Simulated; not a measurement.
input.yaml

```yaml
crystal:
  lattice:
    - [2.7299517029, 0.0, 0.0]
    - [0.0, 2.7299517029, 0.0]
    - [0.0, 0.0, 2.7299517029]
  atoms:
    - { symbol: Zn, position: [0.0, 0.0, 0.0] }
hamiltonian:
  xc: pbe
  pseudopotentials:
    kind: paw
    paw:
      Zn: "pseudopotentials/Zn.paw"
basis:
  ecutwfc: 420
  fft_grid_basis: typed
kpoints:
  mp_grid: { grid: [20, 20, 20], shift: [0, 0, 0] }
magnetization:
  spin_polarized: false
scf:
  occupations: { method: fermi_dirac, width: 0.1 }
output:
  stress: true
```

and its output:

```
Engine: dft, x86_64-unknown-linux-gnu
Pseudopotentials: kind: paw
Pseudopotential: Zn, paw, valence charge 12, recommended cutoff 420 eV (normal) 
Functional definition: PBE
  parameter kappa = 0.804
  parameter beta = 0.06672455060314922
  exchange = pbe_x(kappa = kappa, mu = beta*pi^2/3)
  correlation = pbe_c(beta = beta)
Crystal: 1 atoms, lattice volume = 20.345 Å³
Basis set: ecut = 420 eV, 389 PW (Γ)
Bands: 10, of which v1, the nominal top of the filled ones, is band 6 counted from 1 (5 counted from 0)
Symmetry: 48 space group operations
Space group: Pm-3m (ITA 221), of the structure as read, at distance tolerance 2.7e-5 Å
k-points: 286 of 8000
Non-local potential: Zn, projectors of the file, l = 0: 2, l = 1: 2, l = 2: 3, l = 3: 1
PAW form: soft (Blöchl's): semilocal exchange-correlation on the pseudo side does not see the compensation charge
PAW one-centre angular grid: Zn, 590 points (default); XC on 64 Gauss nodes
Initial density: superposition of atomic densities (neutral atoms: chi_scale 0, normalization atom), corrected by the library's trained network
Initial wavefunctions: pseudopotential atomic-orbital guess
Functional: x = pbe(κ = 0.804, μ = 0.2195149727645171), c = pbe(β = 0.06672455060314922)
SCF iter   1: F=—  HF=-3318.777926 eV  |F-HF|=—  |Δ(HF+E_count)|=         —  Δρ=3.53e-3  dr2=1.54e-3  ethr=1.77e-3  ⟨swp⟩=5.2  Hψ=18373  notcnv=0
SCF iter   2: F=—  HF=-3318.777680 eV  |F-HF|=—  |Δ(HF+E_count)|=   2.46e-4  Δρ=1.42e-3  dr2=1.50e-4  ethr=1.28e-5  ⟨swp⟩=2.0  Hψ=6600  notcnv=0
SCF iter   3: F=—  HF=-3318.777476 eV  |F-HF|=—  |Δ(HF+E_count)|=   2.05e-4  Δρ=3.08e-4  dr2=3.79e-6  ethr=1.25e-6  ⟨swp⟩=2.0  Hψ=4489  notcnv=0
SCF iter   4: F=—  HF=-3318.777471 eV  |F-HF|=—  |Δ(HF+E_count)|=   4.05e-6  Δρ=7.19e-5  dr2=2.52e-7  ethr=3.16e-8  ⟨swp⟩=2.1  Hψ=4702  notcnv=0
SCF iter   5: F=—  HF=-3318.777475 eV  |F-HF|=—  |Δ(HF+E_count)|=   3.41e-6  Δρ=1.19e-4  dr2=1.62e-6  ethr=2.10e-9  ⟨swp⟩=2.0  Hψ=4608  notcnv=0
SCF iter   6: F=—  HF=-3318.777474 eV  |F-HF|=—  |Δ(HF+E_count)|=   4.23e-7  Δρ=5.12e-5  dr2=3.08e-7  ethr=2.10e-9  ⟨swp⟩=2.0  Hψ=4493  notcnv=0
SCF iter   7: F=-3318.777474 eV  HF=-3318.777474 eV  |F-HF|=5.93e-8  |Δ(HF+E_count)|=   8.78e-8  Δρ=2.11e-5  dr2=5.29e-8  ethr=8.33e-10  ⟨swp⟩=4.1  Hψ=9101  notcnv=0
SCF 1 converged in 7 iterations: F = -3318.777474 eV  dr2 = 5.29e-8
SCF converged after 7 iterations
Free energy (F): -3318.777474 eV
Harris-Foulkes:  -3318.777474 eV  (|F-HF|=5.93e-8)
Internal energy: -3318.765091 eV  (E = F + TS)
E sigma→0 (E₀):  -3318.771282 eV
Entropy (-TS):   -0.012384 eV (-12.384 meV/atom)
Fermi energy:    7.090590 eV
--- Per-component energies (eV) ---
  E_band       = 8.502375
  E_kinetic    = 129.560837
  E_local      = -1751.687195  (includes V_loc(G=0)·N_el)
  E_nonlocal   = 611.239633
  E_hartree    = 731.529598
  E_xc         = -136.492666
  E_vxc        = -50.869401  (∫ρ·V_xc dr)
  E_paw        = -1825.372938  (= ΣΔE_a)
  E_vpaw       = -392.812815  (= ΣTr[D̂ρ^β])
  E_aug_tail   = -0.000367  (compensation charges beyond the density's cutoff)
  E_ewald      = -1077.541995
  E_smearing   = -0.012384  (= −TS)
  E_closure    = 0.000000  (closes the sum)
  Σ components = -3318.777474   (vs F -3318.777474, Δ=0.00e0)
--- Stress (GPa, compression-positive) ---
       -3.975108       0.000000       0.000000
        0.000000      -3.975108       0.000000
       -0.000000       0.000000      -3.975108
  P = ⅓ Tr σ = -3.9751 GPa (-39.751 kbar)
```

Run time: the PBE equation of state behind this took 5.9 s of wall time on one thread (processor not recorded). The program was a development build.
